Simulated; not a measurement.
A crystal relaxed with r2SCAN in a PAW code has space group Cm (No. 8) and a = 12.056 Å, b = 2.972 Å, c = 5.710 Å, β = 103.8°.

```csv
atom,site,x,y,z
Xx,2a,0.8420,0.5000,0.6826
Al,2a,0.6584,0.0000,0.3144
Xx,2a,0.9115,0.0000,0.2062
Al,2a,0.5922,0.5000,0.7968
O,2a,0.5093,0.0000,0.7476
O,2a,0.5008,0.0000,0.2608
O,2a,0.8225,0.0000,0.4303
O,2a,0.6696,0.5000,0.5619
O,2a,0.6595,0.5000,0.1085
O,2a,0.8342,0.0000,0.8910
```

r2SCAN gives an indirect gap of 3.97 eV, from k = (0.448, -0.458, -1/2) to Γ; the least direct gap is 4.13 eV at Γ. The HSE06 gap is indirect, 5.10 eV (k = (0.448, -0.458, -1/2) to Γ), below the direct gap of 5.26 eV at Γ. With PBE the valence top lies at M₂–D (0.20 of the way from M₂) and the conduction bottom at Γ, 3.28 eV higher; the smallest vertical gap, at Γ, is 3.43 eV. Meshes: r2SCAN 8×8×6, HSE06 6×6×4, PBE 8×8×6. r2SCAN's ε∞ is 3.3, 3.4 and 3.4 along x, y and z.

**Question.** Which element is Xx?
A. Tl
B. In
C. B
D. Ga

**Answer.** D. Xx is Ga: AlGaO3 on the sites of β-Ga2O3 (relaxed group Cm). Ga has 6 O at 1.92–2.04 Å; Al has 6 O at 1.85–2.03 Å; Ga has 4 O at 1.82–1.86 Å; Al has 4 O at 1.77–1.81 Å; O has 2 Al at 1.78 Å and 1 Ga at 1.96 Å; O has 2 Ga at 1.82 Å and 1 Al at 1.85 Å; O has 3 Ga at 1.86–2.04 Å and 1 Al at 1.93 Å; O has 3 Al at 1.81–2.03 Å and 1 Ga at 2.03 Å (further sites aren't listed).

Values at 0 K without nuclear motion; spin polarisation is off, and the phase may be a hypothetical one.

The runs are scalar-relativistic, without spin-orbit coupling.

Where an edge lies off the special points, it is a point of the mesh or the k point where a search put PBE's edge or least direct gap, reused for the other functionals, whose own edges may lie a little apart; PBE's own value is read along its path and can be a few hundredths of an eV high.

Coordinates of k points refer to the reciprocal vectors of the primitive cell of the runs.

The meshes of the hybrids are coarse, so their gaps aren't converged to the digits shown.

Run times: 7 timed runs behind this (inputs of 10 atoms) needed 5.2 s to 2.8 min of wall time each (median 36 s), on 4 threads of AMD EPYC 9R45 (Zen 5). For example: PBE band structure, 5.2 s; r2SCAN single point, 11 s; PBE relaxation, 23 s; r2SCAN relaxation, 36 s; HSE06 single point, 2.4 min. Launch command: `dft run input.yaml --threads 4 --pin off --max-ram 6451MiB --backend cpu --events-out ev --progress --plain --runs-dir out`. Each time covers all that its run computed. The hosts were shared, so the times are rough. The program was a development build.
